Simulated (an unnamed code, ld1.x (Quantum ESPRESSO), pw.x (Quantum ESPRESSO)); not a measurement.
**From atom to crystal: TM potential for Mo**

molybdenum (Mo), norm-conserving Troullier–Martins (Kleinman–Bylander form), made with ld1.x (Quantum ESPRESSO) 7.5 (PBE, scalar-relativistic). Core [Kr], reference 4d4 5s2 5p0. Waves: 5s (bound): rc 2.90 bohr; 5p (bound, empty): rc 3.70 bohr; 4d (bound): rc 2.35 bohr. Local part: all-electron potential smoothed inside 3.65 bohr (lloc = -1). Core correction: Bessel-smoothed model core inside 1.85 bohr.

Atomic tests: cutoffs needed: 35 Ry and 40 Ry (the cutoffs (Ry, on a coarse ladder) from which the occupation-weighted sum of valence levels, in a spherical-Bessel basis at the reference potential, stays within 10 and 1 mRy of its value at 400 Ry); ghost test: no extra level below or beside the all-electron valence levels (s, p, d, f tested) (spherical-Bessel basis up to 400 Ry, 20 bohr box); configuration tests: 1 of 7 tests not solved or not reliable.

Crystal test: fcc Mo in pw.x 7.5, no spin, 14³ k-points, Fermi–Dirac smearing 0.01 Ry, cutoffs 50/200 Ry. The reference is all-electron LAPW (unnamed code) with the same functional, mesh and smearing; V0 and B0 come from Birch–Murnaghan fits to the pressures at five volumes. Errors are pseudo minus all-electron; Δ is the rms difference of the E(V) curves that follow from these fits, minima aligned, over ±6 % about the mean V0. Mesh and smearing are coarse, so the numbers serve the comparison and aren't converged zero-temperature values; the lattice is a test structure that the element need not adopt.

All-electron: a0 = 4.005 Å (V0 = 16.06 Å³/atom), B0 = 235.3 GPa.

**Question.** How far does the potential miss the all-electron equation of state?

**Answer.** mean pressure error (GPa): +16.23. The pressure does not cross zero within the volumes sampled, so no fit is given. The largest radius (3.70 bohr) exceeds half the bond length (2.67 bohr), so the spheres overlap, which is one possible source of error among others. This is a poor potential for the solid. Atomic configuration tests: 1 of 7 tests not solved or not reliable.

```json
{"V (Å³/atom)": "15.226", "P all-electron (GPa)": "13.93", "P pseudo (GPa)": "33.47"}
{"V (Å³/atom)": "15.626", "P all-electron (GPa)": "6.76", "P pseudo (GPa)": "24.45"}
{"V (Å³/atom)": "16.027", "P all-electron (GPa)": "0.44", "P pseudo (GPa)": "16.49"}
{"V (Å³/atom)": "16.428", "P all-electron (GPa)": "-5.13", "P pseudo (GPa)": "9.45"}
{"V (Å³/atom)": "16.828", "P all-electron (GPa)": "-10.04", "P pseudo (GPa)": "3.24"}
```

**Question.** At the middle volume, how do free energy and pressure move when the wave cutoff is lowered (ecutrho kept at four times it)?

**Answer.**

| cutoff (Ry) | shift of F (meV/atom) | shift of P (GPa) |
| --- | --- | --- |
| 22 | +2287.1 | -87.87 |
| 30 | +140.3 | -10.72 |
| 40 | +1.2 | -0.07 |

The run at the middle volume (104 k-points, 6 iterations) took about 4.7 s on one core of a shared host (Neoverse-V2, 192 threads, 742 GiB, load 44).
